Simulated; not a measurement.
All numbers below come from DFT PBE, scalar-relativistic, plane waves, PAW. All cells share a 420 eV cutoff and Γ-centred k meshes spaced at most about 0.3 Å⁻¹ (about 0.25 or finer for metals, 2π included). No spin polarisation.

Each guess is relaxed in cell and atoms at zero pressure, on a coarse mesh first where it starts far from rest and then on a converged one. The steps can't lower the symmetry of the start, but it can rise. Energies are static (0 K, no zero-point motion).

Two unrelaxed guesses for InBiTe3:

A.

```yaml
crystal:
  lattice:
    - [5.15721, 0.00000, 0.00000]
    - [0.00000, 5.15721, 0.00000]
    - [0.00000, 0.00000, 5.15421]
  atoms:
    - { symbol: In, position: [0.50000, 0.50000, 0.49873] }
    - { symbol: Bi, position: [0.00000, 0.00000, 0.99597] }
    - { symbol: Te, position: [0.50000, 0.00000, 0.49768] }
    - { symbol: Te, position: [0.00000, 0.50000, 0.49768] }
    - { symbol: Te, position: [0.50000, 0.50000, 0.99841] }
```

B.

```yaml
crystal:
  lattice:
    - [4.26260, 0.00000, 0.00000]
    - [-2.13130, 3.69152, 0.00000]
    - [0.00000, 0.00000, 10.51845]
  atoms:
    - { symbol: In, position: [0.33333, 0.66667, 0.50000] }
    - { symbol: Bi, position: [0.66667, 0.33333, 0.50000] }
    - { symbol: Te, position: [0.66667, 0.33333, 0.18281] }
    - { symbol: Te, position: [0.66667, 0.33333, 0.81719] }
    - { symbol: Te, position: [0.33333, 0.66667, 0.00000] }
```

Question: Where do they end, and which end is lower?

Answer: A ends lower, by 0.37 eV/atom. A: P4mm at 27.4 Å³/atom → P4mm at 39.8 Å³/atom; B: P-6m2 at 33.1 Å³/atom → P-6m2 at 42.1 Å³/atom. Counting Te atoms around Bi and In (those within 1.25 times the shortest such distance or 1.15 times the sum of covalent radii, 1.27 where that leaves under three; a plus sign parts nearer from farther groups; the shortest distance is added where it exceeds 1.18 times the sum of covalent radii), the end of A has In 1+4, Bi 4 and the end of B has In 8 from 4.3 Å, Bi 2. End of A. Conventional cell: a = 5.360 Å, c = 6.921 Å. Around In lie 1 Te at 2.74 Å and 4 Te at 3.00 Å; Bi is surrounded by 4 Te at 3.11 Å; around Te on a site of symmetry 2mm lie 2 In at 3.00 Å, 2 Bi at 3.11 Å and 6 Te at 3.79–3.90 Å; 1 more site not described. End of B. Conventional cell: a = 5.111 Å, c = 9.307 Å. In has 3 Bi at 2.95 Å; Bi is surrounded by 3 In at 2.95 Å and 2 Te at 3.12 Å; Te on a site of symmetry 3m has 1 Te at 3.07 Å, 1 Bi at 3.12 Å and 3 Te at 3.33 Å; 1 more site not described.

Ends held by symmetry can be saddle points. Weakly bound directions are ill-defined at this level, which has no dispersion term (P4mm), and this can change margins and order among such cells. Spin–orbit coupling, which can matter for Bi and Te, is left out.
